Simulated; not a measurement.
# Notes on Y5Si3

```
CELL_PARAMETERS angstrom
8.50384 0.00000 0.00000
-4.25192 7.36454 0.00000
0.00000 0.00000 6.24366
ATOMIC_POSITIONS crystal
Si 0.61000 0.00000 0.25000
Si 0.61000 0.61000 0.75000
Si 0.00000 0.61000 0.25000
Si 0.39000 0.00000 0.75000
Si 0.39000 0.39000 0.25000
Si 0.00000 0.39000 0.75000
Y 0.25000 0.00000 0.25000
Y 0.25000 0.25000 0.75000
Y 0.00000 0.25000 0.25000
Y 0.75000 0.00000 0.75000
Y 0.75000 0.75000 0.25000
Y 0.00000 0.75000 0.75000
Y 0.33330 0.66670 0.00000
Y 0.66660 0.33330 0.50000
Y 0.66670 0.33330 0.00000
Y 0.33340 0.66670 0.50000
```

Level: r2SCAN, no spin polarisation; 500 eV; 5×5×6 Γ-centred mesh; fermi-dirac occupations (width 0.1 eV); the program, fixed geometry.

Which atom feels the largest force, and which way?

The largest is on Y7 (and as large on other atoms): 0.24 eV/Å, components (-0.24, 0.00, 0.00). It makes 81° with the line to a nearest neighbour, Si5 at 2.91 Å.

Is the cell too large or too small?

The pressure is 0.9 GPa (compression positive), so with the atoms held at these fractions the cell would first expand. The principal stresses 0.0, 0.0, 2.7 GPa differ, so its shape would change too.

Is there a gap?

It is a metal, with about 10 states/eV a cell as the mean within 0.25 eV of the Fermi level, mostly Y d (85 %).

How is the charge shared?

Bader charges in e: Y +1.44, Si -2.30. In the mean Y gives up most and Si takes most. There are 6 density maxima away from the nuclei.

Origin: a known structure type with other elements, at an estimated volume, so it need not be a known compound.

The run behind this (16 atoms in its input) took 4.4 min of wall time on one thread (processor not recorded). The program was a development build.
